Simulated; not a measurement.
Crystal: Te2Os.

```xyz
3
Lattice="0.0000 3.3555 3.3555 3.3555 0.0000 3.3555 3.3555 3.3555 0.0000" Properties=species:S:1:pos:R:3 pbc="T T T"
Os    0.0000    0.0000    0.0000
Te    1.6777    1.6777    1.6777
Te    5.0332    5.0332    5.0332
```

The cell comes from a database or a generator and needn't be the stable form of this composition.

Base run:

```yaml
Program: an electronic-structure code
Functional: revPBE
Potentials_or_basis: built-in PAW
Cutoff: "420 eV (not typed: the program's choice for these potentials)"
k_mesh: 7 × 7 × 7
Occupations: fermi-dirac, width 0.05 eV
Spin: no spin polarisation
```

Its results: band gap on the k mesh none (metal or under the smearing width); pressure -6.4 GPa.

Question: After a change of settings the same cell gave: band gap on the k mesh none (metal or under the smearing width); pressure -11.8 GPa. Which change was it?
A. functional from revPBE to r2SCAN; cutoff from 420 eV (not typed: the program's choice for these potentials) to 500 eV (not typed: the program's choice for these potentials)
B. functional from revPBE to PBEsol
C. functional from revPBE to BLYP
D. functional from revPBE to LDA

Answer: B.

PBEsol binds more tightly than revPBE, so the same cell stands under less pressure.

Caveats: spin-orbit coupling is left out, which moves the levels of the heavy elements; the PAW data sets come from PBE, with cores solved anew for the run's functional, which leaves a small shift of forces and pressure.

Runs at the PBE level aren't shown here.

Run times: 6 timed runs behind this (inputs of 3 atoms) took 5 to 9.6 s of wall time each (median 5.1 s), on 2 threads of Arm Neoverse V1. Among them: PBEsol band structure, 5 s; revPBE band structure, 5 s; LDA band structure, 5 s; BLYP band structure, 7.7 s; r2SCAN band structure, 9.6 s. This isn't a like-for-like benchmark. The hosts were shared, so the times are rough. The program was a development build.
